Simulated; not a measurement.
Notes on KAuS

```yaml
crystal:
  lattice:
    - [3.23544, 3.95670, 0.00000]
    - [3.23544, -3.95670, 0.00000]
    - [0.00000, 0.00000, -6.42897]
  atoms:
    - { symbol: K, position: [0.37530, 0.62470, 0.75000] }
    - { symbol: K, position: [0.62470, 0.37530, 0.25000] }
    - { symbol: Au, position: [0.00000, 0.00000, 0.00000] }
    - { symbol: Au, position: [0.00000, 0.00000, 0.50000] }
    - { symbol: S, position: [0.80000, 0.20000, 0.75000] }
    - { symbol: S, position: [0.20000, 0.80000, 0.25000] }
```

Level: PBE, no spin polarisation; 420 eV; 5×5×4 Γ-centred mesh; fermi-dirac occupations (width 0.1 eV); the program, fixed geometry.

**Question.** Where is the largest force?

**Answer.** The largest is on S5 (and as large on other atoms): 1.39 eV/Å, components (0.00, -1.39, 0.00). It makes 135° with the line to a nearest neighbour, Au3 at 2.26 Å, pointing away from it.

**Question.** Is there a gap, and of what kind?

**Answer.** The gap is 1.85 eV, indirect (the least direct gap found is 2.08 eV). A semilocal functional usually gives too small a gap.

**Question.** Give the Bader charges.

**Answer.** Bader charges in e: K +0.81, Au -0.10, S -0.71. In the mean K gives up most and S takes most.

**Question.** Is the cell too large or too small?

**Answer.** The pressure is 3.8 GPa (compression positive), so with the atoms held at these fractions the cell would first expand; the forces are large, so a full relaxation may end otherwise. The principal stresses 0.2, 5.1, 6.2 GPa differ, so its shape would change too.

Origin: a known structure type with other elements, at an estimated volume, so it need not be a known compound. Caveats: no spin-orbit coupling, which can shift this gap by tenths of an eV.

Run time: the run behind this (6 atoms in its input) needed 65 s on one thread (processor not recorded). The program was a development build.
